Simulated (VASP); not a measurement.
# CoO: DFT+U run

CoO, P2/c (no. 13), 4 atoms in the cell. PBE, DFT+U; PAW potentials Co, O (PBE set).

U: 4 eV on Co d; Moments started: antiparallel; LDAUTYPE: 2.

## Input

INCAR:
```
PREC = Accurate
ENCUT = 700
EDIFF = 1E-6
NELM = 200
ALGO = Normal
ISMEAR = 0
SIGMA = 0.05
LREAL = F
LASPH = T
LMAXMIX = 4
LORBIT = 11
LWAVE = F
LCHARG = F
GGA = PE
ISPIN = 2
MAGMOM = 3 -3 0 0
ISIF = 2
AMIX = 0.2
BMIX = 1E-4
AMIX_MAG = 0.8
BMIX_MAG = 1E-4
LDAU = T
LDAUTYPE = 2
LDAUL = 2 -1
LDAUU = 4 0
LDAUJ = 0 0
LDAUPRINT = 1
```

KPOINTS:
```
Automatic mesh
0
Gamma
  14 8 11
  0 0 0
```

POSCAR:
```
CoO
1.0
    3.0811340847      0.0000000000      0.0000000000
    0.0000000000      4.2013857869      0.0000000000
   -2.8777095433      0.0000000000      3.0785743829
Co O
2 2
Direct
    0.0000000000      0.2519510000      0.2500000000
    0.0000000000      0.7480490000      0.7500000000
    0.0000000000      0.2493930000      0.7500000000
    0.0000000000      0.7506070000      0.2500000000
```

Commands:
```
cat potpaw_PBE.64/Co/POTCAR potpaw_PBE.64/O/POTCAR > POTCAR
mpirun -np 4 vasp_std > vasp.out
```

## Result

- Gap (eV): 0.54
- Largest site moment (muB): 2.77

The moments started antiparallel.

Limits: The series keep one set of starting moments; the moments are antiparallel here, which needn't be the real order.

VASP 6.6.1 took 333 s on 4 cores (Intel Xeon Platinum 8259CL @ 2.50GHz (Skylake/Cascade Lake)), a shared host.
